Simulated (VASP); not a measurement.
# MgO in VASP: further runs

The runs below take MgO through single point, with PBE+D3(BJ).

Program: VASP 6.6.1. These are calculated values, not measurements. Logs are shortened: lines on timing, memory, paths and dates and some standing lists are left out, and cuts for length are marked.

## (1) The slab as given

The cell holds a slab with vacuum, 2 atoms: a = 3.172 Å, b = 3.172 Å, c = 28.000 Å, α = 90.00°, β = 90.00°, γ = 120.00°.

The cell was built by a generator and needn't be a form met in nature.

## (2) Single point, PBE+D3(BJ)

Contents of INCAR:

```
  PREC = Accurate
  ENCUT = 520
  EDIFF = 1E-6
  ISMEAR = 0
  SIGMA = 0.02
  LREAL = F
  LASPH = T
  NELM = 100
  ALGO = Normal
  ISIF = 2
  LWAVE = F
  LCHARG = F
  LDIPOL = T
  IDIPOL = 3
  DIPOL = 0.5 0.5 0.500
  GGA = PE
  IVDW = 12
  NBANDS = 11
```

Contents of KPOINTS:

```
regular mesh
0
Gamma
  9 9 1
```

Contents of POSCAR:

```
MgO
1.0
    3.1720000000      0.0000000000      0.0000000000
   -1.5860000000      2.7470325808      0.0000000000
    0.0000000000      0.0000000000     28.0000000000
Mg O
1 1
Direct
    0.3333333333      0.6666666667      0.5025535714
    0.6666666667      0.3333333333      0.4974464286
```

Potentials or basis: VASP PAW PBE potentials, release 64 (Mg, O).

Launch:

```sh
cat potpaw_PBE.64/Mg/POTCAR potpaw_PBE.64/O/POTCAR > POTCAR
mpirun -np 1 vasp_std > vasp.out
```

OUTCAR:

```text
PREC = Accurate
   ENCUT = 520
   EDIFF = 1E-6
   ISMEAR = 0
   LREAL = F
   LASPH = T
   NELM = 100
   ISIF = 2
   GGA = PE
   IVDW = 12
 IVDW          = 12

 ion  position               nearest neighbor table
   1  0.333  0.667  0.503-   2 1.84   2 1.84   2 1.84
   2  0.667  0.333  0.497-   1 1.84   1 1.84   1 1.84

  LATTYP: Found a hexagonal cell.
 ALAT       =     3.1720000000
 C/A-ratio  =     8.8272383354

  Lattice vectors:

 A1 = (   3.1720000000,   0.0000000000,   0.0000000000)
 A2 = (  -1.5860000000,   2.7470325808,   0.0000000000)
 A3 = (   0.0000000000,   0.0000000000,  28.0000000000)

Analysis of symmetry for initial positions (statically):
=====================================================================
 Subroutine PRICEL returns:
 Original cell was already a primitive cell.

 Routine SETGRP: Setting up the symmetry group for a
 hexagonal supercell.

 Subroutine GETGRP returns: Found  6 space group operations
 (whereof  6 operations were pure point group operations)
 out of a pool of 24 trial point group operations.

The static configuration has the point symmetry C_3v.

Analysis of symmetry for dynamics (positions and initial velocities):
=====================================================================
 Subroutine PRICEL returns:
 Original cell was already a primitive cell.

 Routine SETGRP: Setting up the symmetry group for a
 hexagonal supercell.

 Subroutine GETGRP returns: Found  6 space group operations
 (whereof  6 operations were pure point group operations)
 out of a pool of 24 trial point group operations.

The dynamic configuration has the point symmetry C_3v.

 Subroutine INISYM returns: Found  6 space group operations
 (whereof  6 operations are pure point group operations),
 and found     1 'primitive' translations

----------------------------------------------------------------------------------------

                                     Primitive cell

  volume of cell :     243.9804

  direct lattice vectors                    reciprocal lattice vectors
     3.172000000  0.000000000  0.000000000     0.315258512  0.182014587  0.000000000
    -1.586000000  2.747032581  0.000000000     0.000000000  0.364029174  0.000000000
     0.000000000  0.000000000 28.000000000     0.000000000  0.000000000  0.035714286

  length of vectors
     3.172000000  3.172000000 28.000000000     0.364029174  0.364029174  0.035714286

  position of ions in fractional coordinates (direct lattice)
     0.333333333  0.666666667  0.502553571
     0.666666667  0.333333333  0.497446429

  ion indices of the primitive-cell ions
   primitive index   ion index
                 1           1
                 2           2

----------------------------------------------------------------------------------------

 KPOINTS: regular mesh

Automatic generation of k-mesh.
 Grid dimensions read from file:
 generate k-points for:    9    9    1

 Generating k-lattice:

  Cartesian coordinates                     Fractional coordinates (reciprocal lattice)
     0.035028724  0.020223843  0.000000000     0.111111111 -0.000000000  0.000000000
     0.000000000  0.040447686  0.000000000     0.000000000  0.111111111  0.000000000
     0.000000000  0.000000000  0.035714286     0.000000000  0.000000000  1.000000000

  Length of vectors
     0.040447686  0.040447686  0.035714286

  Shift w.r.t. Gamma in fractional coordinates (k-lattice)
     0.000000000  0.000000000  0.000000000

 Subroutine IBZKPT returns following result:
 ===========================================

 Found     12 irreducible k-points:

 Following reciprocal coordinates:
            Coordinates               Weight
  0.000000  0.000000  0.000000      1.000000
  0.111111  0.000000  0.000000      6.000000
  0.222222 -0.000000  0.000000      6.000000
  0.333333  0.000000  0.000000      6.000000
  0.444444 -0.000000  0.000000      6.000000
  0.111111  0.111111  0.000000      6.000000
  0.222222  0.111111  0.000000     12.000000
  0.333333  0.111111  0.000000     12.000000
  0.444444  0.111111  0.000000      6.000000
  0.222222  0.222222  0.000000      6.000000
  0.333333  0.222222  0.000000     12.000000
  0.333333  0.333333  0.000000      2.000000
   k-points           NKPTS =     12   k-points in BZ     NKDIM =     12   number of bands    NBANDS=     11
   number of dos      NEDOS =    301   number of ions     NIONS =      2
   total plane-waves  NPLWV = 120960
   dimension x,y,z NGX =    24 NGY =   24 NGZ =  210
   dimension x,y,z NGXF=    48 NGYF=   48 NGZF=  420
   ions per type =               1   1
   NGX,Y,Z   is equivalent  to a cutoff of  12.58, 12.58, 12.47 a.u.
   NGXF,Y,Z  is equivalent  to a cutoff of  25.16, 25.16, 24.94 a.u.
 SYSTEM =  unknown system
   PREC   = accura    normal or accurate (medium, high low for compatibility)
   ISTART =      0    job   : 0-new  1-cont  2-samecut
   ICHARG =      2    charge: 1-file 2-atom 10-const
   ISPIN  =      1    spin polarized calculation?
   LNONCOLLINEAR =      F non collinear calculations
   LSORBIT =      F    spin-orbit coupling
   LASPH  =      T    aspherical Exc in radial PAW
   ENCUT  =  520.0 eV  38.22 Ry    6.18 a.u.   5.90  5.90 52.06*2*pi/ulx,y,z
   NELM   =    100;   NELMIN=  2; NELMDL= -5     # of ELM steps
   EDIFF  = 0.1E-05   stopping-criterion for ELM
   LREAL  =      F    real-space projection
   EDIFFG = 0.1E-04   stopping-criterion for IOM
   NSW    =      0    number of steps for IOM
   IBRION =     -1    ionic relax: 0-MD 1-quasi-New 2-CG
   NFREE  =      0    steps in history (QN), initial steepest desc. (CG)
   ISIF   =      2    stress and relaxation
   ISYM   =      2    0-nonsym 1-usesym 2-fastsym
   POTIM  = 0.5000    time-step for ionic-motion
   TEBEG  =    0.0;   TEEND  =   0.0 temperature during run
   PSTRESS=    0.0 pullay stress
   NELECT =       8.0000    total number of electrons
   NUPDOWN=      -1.0000    fix difference up-down
   EMIN   =  10.00;   EMAX   =-10.00  energy-range for DOS
   EFERMI =   0.00;   METHOD = LEGACY
   ISMEAR =     0;   SIGMA  =   0.02  broadening in eV -4-tet -1-fermi 0-gaus
   EFERMI_NEDOS =   21; number of points for ismear=-14 and -15
   IALGO  =     38    algorithm
   IMIX   =      4    mixing-type and parameters
     AMIX     =   0.40;   BMIX     =  1.00
     AMIX_MAG =   1.60;   BMIX_MAG =  1.00
  volume/ion in A,a.u.               =     121.99       823.23
  Fermi-wavevector in a.u.,A,eV,Ry     =   0.523986  0.990190  3.735636  0.274562
  Thomas-Fermi vector in A             =   1.543525
   LORBIT       =      0    0 simple, 1 ext, 2 COOP (PROOUT), +10 PAW based schemes
   GGA     = PE    functional components
   LHFCALC =     F    Hartree Fock is set to
   AEXX    =    0.0000 exact exchange contribution
   IVDW    =    12    specifies the selected vdW correction
   LEPSILON=     F    determine dielectric tensor
   LRPA    =     F    only Hartree local field effects (RPA)
 non-spin polarized calculation
 Gauss-broadening in eV      SIGMA  =   0.02
  energy-cutoff  :      520.00
  volume of cell :      243.98
 maximum number of plane-waves:      6604
 NGX is ok and might be reduce to    24
   NGX = 11   NGY = 11   NGZ =105

 number of electron       7.9999993 magnetization

 dipolmoment           0.000000      0.000000     -0.070675 electrons x Angstroem

 Free energy of the ion-electron system (eV)
  ---------------------------------------------------
  ext. energy  EPLUGINS =         0.00000000
  ---------------------------------------------------
  free energy    TOTEN  =       -10.81090597 eV

  energy without entropy =      -10.81090597  energy(sigma->0) =      -10.81090597

 E-fermi :  -4.8968     XC(G=0):  -1.3925

 val. band max:       -5.0369699944   @ k =   0.3333   0.3333   0.0000
 cond. band min:      -1.6899265179   @ k =   0.0000   0.0000   0.0000
 fundamental gap:      3.3470434765
 Fermi energy:        -4.8968394694

 k-point     1 :       0.0000    0.0000    0.0000
  band No.  band energies     occupation
      1     -20.4993      2.00000
      2      -6.1457      2.00000
      3      -5.2359      2.00000
      4      -5.2359      2.00000
      5      -1.6899      0.00000
      6      -0.0598      0.00000
      7       0.3024      0.00000
      8       0.8544      0.00000
      9       1.3281      0.00000
     10       1.8793      0.00000
     11       2.0986      0.00000

 k-point     2 :       0.1111    0.0000    0.0000
  band No.  band energies     occupation
      1     -20.4414      2.00000
      2      -6.0492      2.00000
      3      -5.5752      2.00000
      4      -5.2619      2.00000
      5      -1.3667      0.00000
      6       0.2030      0.00000
      7       0.5570      0.00000
      8       1.0719      0.00000
      9       1.5802      0.00000
     10       2.1063      0.00000
     11       2.3607      0.00000

 k-point     3 :       0.2222   -0.0000    0.0000
  band No.  band energies     occupation
      1     -20.2914      2.00000
      2      -6.3078      2.00000
      3      -5.7600      2.00000
      4      -5.3263      2.00000
      5      -0.5728      0.00000
      6       0.9658      0.00000
      7       1.2897      0.00000
      8       1.7162      0.00000
      9       2.3254      0.00000
     10       2.7821      0.00000
     11       3.1260      0.00000
[... 99 lines left out ...]
 k-point    11 :       0.3333    0.2222    0.0000
  band No.  band energies     occupation
      1     -19.9455      2.00000
      2      -7.0352      2.00000
      3      -6.0854      2.00000
      4      -5.0982      2.00000
      5       2.5054      0.00000
      6       4.0317      0.00000
      7       4.5791      0.00000
      8       4.6812      0.00000
      9       5.1140      0.00000
     10       5.8318      0.00000
     11       6.0729      0.00000

 k-point    12 :       0.3333    0.3333    0.0000
  band No.  band energies     occupation
      1     -19.9144      2.00000
      2      -6.7326      2.00000
      3      -6.5460      2.00000
      4      -5.0370      2.00000
      5       3.5812      0.00000
      6       3.8932      0.00000
      7       5.3220      0.00000
      8       5.3300      0.00000
      9       5.6364      0.00000
     10       6.5662      0.00000
     11       6.6925      0.00000

------------------------ aborting loop because EDIFF is reached ----------------------------------------

 vacuum level on the upper side and lower side of the slab       (xc-potential included)        -0.732         0.708

 Edisp (eV)   -0.17342

 E8    (eV) :    -0.0720

  FORCE on cell =-STRESS in cart. coord.  units (eV):
  Direction    XX          YY          ZZ          XY          YZ          ZX
  --------------------------------------------------------------------------------------
  -------------------------------------------------------------------------------------
  Total       3.03194     3.03194    -0.10355     0.00000    -0.00000     0.00000
  in kB      19.91022    19.91022    -0.67999     0.00000    -0.00000     0.00000
  external pressure =       13.05 kB  Pullay stress =        0.00 kB

 VOLUME and BASIS-vectors are now :
 -----------------------------------------------------------------------------
  energy-cutoff  :      520.00
  volume of cell :      243.98
      direct lattice vectors                 reciprocal lattice vectors
     3.172000000  0.000000000  0.000000000     0.315258512  0.182014587  0.000000000
    -1.586000000  2.747032581  0.000000000     0.000000000  0.364029174  0.000000000
     0.000000000  0.000000000 28.000000000     0.000000000  0.000000000  0.035714286

 POSITION                                       TOTAL-FORCE (eV/Angst)
 -----------------------------------------------------------------------------------
     -0.00000      1.83136     14.07150         0.000000     -0.000000     -0.578901
      1.58600      0.91568     13.92850        -0.000000      0.000000      0.578901
 -----------------------------------------------------------------------------------
    total drift:                                0.000000     -0.000000     -0.000481

  FREE ENERGIE OF THE ION-ELECTRON SYSTEM (eV)
  ---------------------------------------------------
  free  energy   TOTEN  =       -10.9843218092 eV

  energy  without entropy=      -10.9843218092  energy(sigma->0) =      -10.98432181

 vacuum level on the upper side and lower side of the slab        -0.125         1.345
```

Wall time 30 s (1 thread of Intel Xeon Platinum 8488C (Sapphire Rapids), shared host); peak memory 0.35 GiB.

Results:

| Item | Value |
| --- | --- |
| Free energy | -10.9843 eV |
| Largest force | 0.579 eV/Å |
| Band gap on the k mesh | 3.35 eV, indirect (least direct gap 3.55 eV) |
| Dispersion energy per atom | -0.087 eV |

Forces in eV/Å, atoms in the order of the input:
```
Mg   0.000  0.000 -0.579
O    0.000  0.000  0.579
```

Levels at points of the mesh, in eV from the valence-band top:
| k point | band 1 | band 2 | band 3 | band 4 | band 5 | band 6 | band 7 | band 8 |
| --- | --- | --- | --- | --- | --- | --- | --- | --- |
| (0.00, 0.00, 0.00) | -15.46 | -1.11 | -0.20 | -0.20 | 3.35 | 4.98 | 5.34 | 5.89 |

## (3) Single point, PBE+D3(BJ)

This run uses another cell than the first one, of 118.78 Å³/atom, 0.974 times its volume.

Contents of INCAR:

```
PREC     = Accurate       # precision mode
ENCUT    = 520            # plane-wave cutoff, eV
EDIFF    = 1E-7           # SCF threshold, eV
ISMEAR   = 0              # smearing method
SIGMA    = 0.02           # smearing width, eV
LREAL    = False          # projectors in reciprocal space
LASPH    = True           # aspherical terms in the spheres
NELM     = 80             # most SCF steps
ALGO     = Fast           # electronic algorithm
ISIF     = 2              # what is computed and relaxed
LWAVE    = False          # write WAVECAR
LCHARG   = False          # write CHGCAR
LDIPOL   = True         
IDIPOL   = 3            
DIPOL    = 0.5 0.5 0.500
GGA      = PE             # functional
IVDW     = 12             # dispersion correction
NBANDS   = 11             # bands
```

Contents of KPOINTS:

```
Automatic mesh
0
Gamma
  9 9 1
```

Contents of POSCAR:

```
MgO
1.0
    3.1300000000      0.0000000000      0.0000000000
   -1.5650000000      2.7106595138      0.0000000000
    0.0000000000      0.0000000000     28.0000000000
Mg O
1 1
Direct
    0.3333333333      0.6666666667      0.5076607143
    0.6666666667      0.3333333333      0.4923392857
```

Potentials or basis: VASP PAW PBE potentials, release 64 (Mg, O).

Launch:

```sh
cat potpaw_PBE.64/Mg/POTCAR potpaw_PBE.64/O/POTCAR > POTCAR
mpirun -np 1 vasp_std > vasp.out
```

OUTCAR:

```text
PREC = Accurate
   ENCUT = 520
   EDIFF = 1E-7
   ISMEAR = 0
   LREAL = False
   LASPH = True
   NELM = 80
   ISIF = 2
   GGA = PE
   IVDW = 12
 IVDW          = 12

 ion  position               nearest neighbor table
   1  0.333  0.667  0.508-   2 1.86   2 1.86   2 1.86
   2  0.667  0.333  0.492-   1 1.86   1 1.86   1 1.86

  LATTYP: Found a hexagonal cell.
 ALAT       =     3.1300000000
 C/A-ratio  =     8.9456869010

  Lattice vectors:

 A1 = (   3.1300000000,   0.0000000000,   0.0000000000)
 A2 = (  -1.5650000000,   2.7106595138,   0.0000000000)
[... 350 lines left out ...]

  FORCE on cell =-STRESS in cart. coord.  units (eV):
  Direction    XX          YY          ZZ          XY          YZ          ZX
  --------------------------------------------------------------------------------------
  -------------------------------------------------------------------------------------
  Total       3.00663     3.00663    -0.72545    -0.00000     0.00000    -0.00000
  in kB      20.27745    20.27745    -4.89262    -0.00000     0.00000    -0.00000
  external pressure =       11.89 kB  Pullay stress =        0.00 kB

 VOLUME and BASIS-vectors are now :
 -----------------------------------------------------------------------------
  energy-cutoff  :      520.00
  volume of cell :      237.56
      direct lattice vectors                 reciprocal lattice vectors
     3.130000000  0.000000000  0.000000000     0.319488818  0.184456955  0.000000000
    -1.565000000  2.710659514  0.000000000     0.000000000  0.368913910  0.000000000
     0.000000000  0.000000000 28.000000000     0.000000000  0.000000000  0.035714286

 POSITION                                       TOTAL-FORCE (eV/Angst)
 -----------------------------------------------------------------------------------
     -0.00000      1.80711     14.21450         0.000000     -0.000000     -1.669216
      1.56500      0.90355     13.78550        -0.000000      0.000000      1.669216
 -----------------------------------------------------------------------------------
    total drift:                               -0.000000     -0.000000     -0.001226

  FREE ENERGIE OF THE ION-ELECTRON SYSTEM (eV)
  ---------------------------------------------------
  free  energy   TOTEN  =       -10.5790399303 eV

  energy  without entropy=      -10.5790399303  energy(sigma->0) =      -10.57903993

 vacuum level on the upper side and lower side of the slab        -1.385         2.603
```

stdout:

```text
POSCAR found type information on POSCAR MgO
 POSCAR found :  2 types and       2 ions
 scaLAPACK will be used
 LDA part: xc-table for (Slater+PW92), standard interpolation
 POSCAR, INCAR and KPOINTS ok, starting setup
 FFT: planning ... GRIDC
 FFT: planning ... GRID_SOFT
 FFT: planning ... GRID
 WAVECAR not read
 entering main loop
```

Run time: 64 s. Hardware: 1 thread of Intel Xeon Platinum 8488C (Sapphire Rapids), shared host; peak memory 0.34 GiB.

Results:

| Item | Value |
| --- | --- |
| Free energy | -10.5790 eV |
| Largest force | 1.669 eV/Å |
| Band gap on the k mesh | 2.14 eV, direct |
| Dispersion energy per atom | -0.089 eV |

Forces on the atoms (eV/Å):
```
Mg   0.000  0.000 -1.669
O    0.000  0.000  1.669
```
